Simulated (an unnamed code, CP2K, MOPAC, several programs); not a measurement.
Energy against volume for BeSnSb2 as one 4-atom ordering (R3m) on the zincblende lattice, at fixed shape and fractional coordinates, computed by several methods (PBE and r2SCAN, where shown, with plane waves in the unnamed code); the cell shown is that of r2SCAN. With free coordinates or axes held, a curve is too stiff, and on another method's shape its minimum isn't the method's own volume. The symmetry is R3m (No. 160, trigonal); conventional cell a = 4.290 Å, c = 21.324 Å, 28.33 Å³ an atom. Be has 4 Sb at 2.51–2.53 Å; Sn has 4 Sb at 2.80–2.82 Å; Sb has 3 Be at 2.51 Å and 1 Sn at 2.80 Å; Sb has 1 Be at 2.53 Å and 3 Sn at 2.82 Å. No spin polarisation and no zero-point or thermal motion; the cell was built from a prototype and may be hypothetical. Energies count from each curve's lowest point; fits are third-order Birch-Murnaghan.

```
Be Sn Sb
1.0
     2.14522    1.23855    7.10815
    -2.14522    1.23855    7.10815
     0.00000   -2.47709    7.10815
Be Sn Sb
1 1 2
Direct
  0.00755 0.00755 0.00755
  0.49238 0.49238 0.49238
  0.36112 0.36112 0.36112
  0.88895 0.88895 0.88895
```

**Question.** PM7 (MOPAC), on the shape of the cell shown, as a cluster of 108 atoms at the zone centre, gives
```
V (Å³/atom)  E (meV/atom)
     24.930         44.37
     26.629          0.00
     28.329         26.31
     30.029        104.30
     31.729        220.79
```
What equilibrium volume and bulk modulus follow?

**Answer.** V₀ = 26.76 Å³ an atom and B₀ = 101 GPa.

PBE/DZVP (CP2K), on the shape of the cell shown:
```tsv
V (Å³/atom)	E (meV/atom)
24.930	74.94
26.629	54.41
28.329	10.04
30.029	0.00
31.729	15.04
```
The points scatter about a smooth fit, a numerical artefact, so no fit is quoted.

**Question.** PBE, on the shape of its own relaxed cell, gives
```tsv
V (Å³/atom)	E (meV/atom)
27.119	17.23
27.985	4.08
28.850	0.00
29.716	3.71
30.581	14.05
```
What equilibrium volume and bulk modulus follow?

**Answer.** V₀ = 28.85 Å³ an atom and B₀ = 48 GPa.

PBE/SZV (CP2K), on the shape of the cell shown:
```tsv
V (Å³/atom)	E (meV/atom)
24.930	306.30
26.629	206.15
28.329	100.43
30.029	34.92
31.729	0.00
```
The lowest point is an end point, so the minimum isn't bracketed.

r2SCAN, on the shape of its own relaxed cell:
```tsv
V (Å³/atom)	E (meV/atom)
26.629	18.99
27.479	4.48
28.329	0.00
29.179	4.04
30.029	15.29
```
V₀ = 28.33 Å³ an atom and B₀ = 53 GPa.

Wall time of the runs, where recorded: PBE single point in the unnamed code (5 runs, 4 atoms), 5.4 to 7 s each on 2 threads; r2SCAN single point in the unnamed code (5 runs, 4 atoms), 15 to 18 s each on 2 threads. They ran on Arm Neoverse V1. The times give a sense of scale, and aren't a controlled comparison. The hosts were shared with other jobs. The unnamed code was a development build.
